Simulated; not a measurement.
## Errors in the atomisation enthalpy at 298 K

10 molecules; the atomisation enthalpy at 298 K in kJ/mol, computed less measured. Shapes, held fixed at every level: PBE0-D4/def2-TZVP. Flexible molecules stand in one conformer, not always the lowest. Thermal terms are harmonic and unscaled (PBE0-D4/def2-TZVP); the spin-orbit lowering of the free atoms is taken from their spectra. Programs: an electronic-structure code. Measured values: Active Thermochemical Tables, CRC Handbook of Chemistry and Physics, NIST-JANAF tables.

Levels: A = r2SCAN-D4/def2-TZVPP; B = wB97M-V/def2-TZVPP; C = wB97X-V/def2-TZVPP.

| molecule | from tabulated heats | A | B | C |
| --- | --- | --- | --- | --- |
| CO (carbon monoxide) | 1077 | -18 | +3 | -9 |
| SiBr4 (tetrabromosilane) | 1313 | +25 | -20 | -5 |
| C2F3N (cyanotrifluoromethane) | 2640 | +9 | +15 | +9 |
| C2H3IO (acetyl iodide) | 2570 | +21 | -10 | -12 |
| C2H5NS (thioacetamide) | 3262 | +11 | +18 | +10 |
| C4H6 (cyclobutene) | 4019 | +1 | +2 | -7 |
| C3H8O (methoxyethane) | 4360 | +2 | +7 | +1 |
| C3H8O2 (dimethoxymethane) | 4742 | +5 | +10 | +5 |
| C4H9NO (dimethylacetamide) | 5779 | +15 | +19 | +15 |
| C6H10 (SMILES C=CCCC=C) | 6397 | +5 | +4 | -15 |

(1) Sum up the errors.

Results:

(1) 
```json
{"level": "r2SCAN-D4/def2-TZVPP", "kind": "meta-GGA", "mean error": "+7.6", "mean absolute error": "11.2", "worst case": "SiBr4"}
{"level": "wB97M-V/def2-TZVPP", "kind": "range-separated hybrid", "mean error": "+4.8", "mean absolute error": "10.8", "worst case": "SiBr4"}
{"level": "wB97X-V/def2-TZVPP", "kind": "range-separated hybrid", "mean error": "-0.8", "mean absolute error": "8.8", "worst case": "C4H9NO"}
```

On this set wB97X-V/def2-TZVPP has the smallest mean absolute error and r2SCAN-D4/def2-TZVPP the largest. Without SiBr4 the largest would be that of wB97M-V/def2-TZVPP. r2SCAN-D4/def2-TZVPP is too high in 9 of 10; wB97M-V/def2-TZVPP is too high in 8 of 10. The heats of SiBr4, C2F3N, C2H3IO come from older tables and can be uncertain by 10 kJ/mol or more. The molecules' own spin-orbit binding is left out, so errors for heavy halides read too negative. The smallest two are near a tie. The largest two are near a tie. For atoms past krypton def2 sets carry core potentials with scalar relativity. Relativity is left out for Br. The set is small.

Time and hardware: 40 timed runs behind this (inputs of 2 to 16 atoms) took 0.65 s to 5.4 min of wall time each (median 8.3 s), on 2 to 4 threads of various AMD EPYC and Arm Neoverse processors (where recorded), plus one NVIDIA H100 GPU for 9 of the runs. Of these: r2SCAN-D4/def2-TZVPP single point (10 runs), 0.7 to 11 s each on 2 to 4 threads, plus one NVIDIA H100 GPU for 2 of the runs; PBE0-D4/def2-TZVP vibrational analysis (10 runs), 2.5 s to 5.4 min each on 2 to 4 threads, plus one NVIDIA H100 GPU for 3 of the runs. Each time covers all that its run computed. Some hosts and some GPUs were shared with other jobs. The program was a development build.
